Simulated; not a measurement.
Theory: DFT PBE, scalar-relativistic, plane waves, PAW. Cutoff 420 eV, Γ-centred meshes of about 0.25 Å⁻¹ or finer for metals and 0.3 Å⁻¹ for insulators (2π included), Gaussian smearing. No spin polarisation.

All energies are static (0 K, no zero-point motion).

Two forms of Ca2ZrSe4 were relaxed alike.

A.

```xyz
7
Lattice="-2.5912 2.5912 7.4605 2.5912 -2.5912 7.4605 2.5912 2.5912 -7.4605" Properties=species:S:1:pos:R:3 pbc="T T T"
Ca    0.0000    0.0000    9.4913
Ca    0.0000    0.0000    5.4298
Zr    0.0000    0.0000    0.0000
Se    0.0000    2.5912    0.0000
Se    2.5912    0.0000    0.0000
Se    0.0000    0.0000   12.2670
Se    0.0000    0.0000    2.6541
```

B.

```xyz
7
Lattice="6.8205 0.0000 0.0000 0.0000 4.0738 0.0000 -2.0339 0.0000 6.7473" Properties=species:S:1:pos:R:3 pbc="T T T"
Ca    2.3933    0.0000    3.3737
Ca    3.4102    2.0369    0.0000
Zr    0.0000    0.0000    0.0000
Se    1.0056    2.0369    1.6216
Se    3.7810    2.0369    5.1257
Se    4.7206    0.0000    1.5844
Se    0.0661    0.0000    5.1629
```

Problem. Which would you expect to be lower, and how large is the difference?

Solution. B is lower, by 148 meV/atom. A has space group I4/mmm (No. 139), 28.6 Å³/atom and no gap on its mesh; B has space group P2/m (No. 10), 26.8 Å³/atom and a gap of 0.08 eV. Counting Se atoms around Ca and Zr (those within 1.25 times the shortest such distance or 1.15 times the sum of covalent radii; a plus sign parts nearer from farther groups), A has Ca 1+4, Zr 6 and B has Ca 6, Zr 6. The denser one is the lower, and pressure would at first widen the difference. Both come from trial cells of a structure search, whose lowest cell (Cmmm, 28.6 Å³/atom) lies 125 meV/atom below the lower of the two.

The zero gap of I4/mmm may come from the functional, which often closes small gaps. Trial moments fell under 0.15 μB along the way in I4/mmm; another start might hold them. Small gaps are read on the mesh alone, and bands can cross between its points. Cells relaxed within their symmetry can be saddle points. Some structure types and database cells were kept out of the candidates from the start, so a known form may be missing.

Wall times with 7 atoms in the input, where recorded: PBE single point, 87 s; PBE cell relaxation (3 runs), 2.3 to 7.7 min each. They ran on one thread of Arm Neoverse V1. Launch command: `dft run input.yaml --threads 1 --pin off --max-ram 2560MiB --backend cpu --events-out ev --progress --plain --runs-dir out`. This isn't a like-for-like benchmark. The hosts were shared with other jobs. The program was a development build.
